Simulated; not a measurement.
## Equation of state of germanium, beta-Sn type

Method: DFT, BLYP, plane waves (420 eV) with PAW, scalar-relativistic. (PAW data from PBE, frozen cores regenerated.)

The cell is scaled uniformly from the relaxed one, with fractional coordinates and shape fixed. Energies are extrapolated to zero smearing, pressures are those at the given smearing. Because the bonds are stretched with the cell, B₀ of this curve lies above the true bulk modulus of such a structure. Magnetic state: spin not included.

```
V (Å³/atom)  E − E₀ (meV/atom)  P (GPa)
     18.746               59.6     8.58
     19.598               24.1     5.06
     20.450                5.3     2.26
     21.302                0.0     0.03
     22.154                5.3    -1.75
     23.007               19.0    -3.18
     23.859               39.5    -4.32
```

**Question.** Fit a third-order Birch-Murnaghan equation.

**Answer.** V₀ = 21.27 Å³/atom, B₀ = 50 GPa, B₀′ = 4.7.

Cost: 7 timed runs behind this (BLYP equation of state; inputs of 2 atoms) took 14 to 22 s of wall time each (median 16 s), on 2 threads of Arm Neoverse N1. The hosts were shared with other jobs. The program was a development build.
